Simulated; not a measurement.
**¹⁷O NMR of the central transition in CaAlSiHO5 at a changed volume**

Cell: an entry of the Crystallography Open Database (COD), relaxed with PBE at fixed cell and then changed (volume scaled by 1.03).

Space group P2_12_12_1 (No. 19); a = 5.7393, b = 7.1249, c = 8.6266 Å.

| site | Wyckoff | site symmetry | x | y | z |
| --- | --- | --- | --- | --- | --- |
| Ca | 4a | 1 | 0.0292 | 0.3629 | 0.6647 |
| Al | 4a | 1 | 0.7436 | 0.2609 | 0.9954 |
| Si | 4a | 1 | 0.5122 | 0.6202 | 0.8105 |
| H | 4a | 1 | 0.0197 | 0.5255 | 0.9933 |
| O17 | 4a | 1 | 0.4895 | 0.4287 | 0.9295 |
| O21 | 4a | 1 | 0.5739 | 0.7891 | 0.9334 |
| O25 | 4a | 1 | 0.2657 | 0.6482 | 0.7111 |
| O29 | 4a | 1 | 0.7433 | 0.6122 | 0.6933 |
| O33 | 4a | 1 | 0.0047 | 0.3976 | 0.9349 |

One atom of each set is listed.

Level of theory: DFT, PBE, plane waves and PAW, scalar-relativistic, 420 eV cutoff, Γ-centred 4×3×3 k-points, Fermi–Dirac smearing 0.02 eV.

¹⁷O has I = 5/2 and Q = -25.58 mb (Pyykkö 2018); at 21.1 T its Larmor frequency is ν₀ = 121.8 MHz. Only the quadrupole interaction is simulated: positions count from each site's isotropic chemical shift, and J coupling is left out, as are shift anisotropy and dipolar coupling, which fast spinning averages.

(1) Simulate the second-order pattern (fast magic-angle spinning, Gaussian broadening 0.06 kHz) of site O17 (1 Si at 1.71 Å, 2 Al at 1.97–2.06 Å; also 1 Ca at 2.52 Å).

Answers

(1) The calculation gives C_Q = -4.28 MHz and η = 0.74, so ν_Q = 0.642 MHz and the centre of gravity lies at -8.75 ppm (-1.07 kHz).

(offset (kHz), height): (-2.601, 0), (-2.530, 0), (-2.460, 4), (-2.390, 8), (-2.320, 8), (-2.250, 8), (-2.179, 15), (-2.109, 20), (-2.039, 21), (-1.969, 21), (-1.899, 22), (-1.829, 23), (-1.758, 25), (-1.688, 26), (-1.618, 28), (-1.548, 30), (-1.478, 33), (-1.407, 39), (-1.337, 79), (-1.267, 100), (-1.197, 78), (-1.127, 73), (-1.057, 76), (-0.986, 89), (-0.916, 74), (-0.846, 60), (-0.776, 53), (-0.706, 48), (-0.635, 44), (-0.565, 41), (-0.495, 39), (-0.425, 37), (-0.355, 35), (-0.285, 33), (-0.214, 32), (-0.144, 31), (-0.074, 28), (-0.004, 9), (0.066, 0), (0.137, 0)

At O17 V_zz points along its shortest bond, to Si (within 3°).

The atoms aren't relaxed in the changed cell (largest force 0.4 eV/Å).

The run took 1.9 min of wall time (1.9 min of CPU time) and 0.81 GiB at its peak, on 1 thread of Arm Neoverse V1 (aarch64; 8 cores open to the job, memory cap 3.0 GiB, no GPU), a shared host with a load of 0.4 a core.
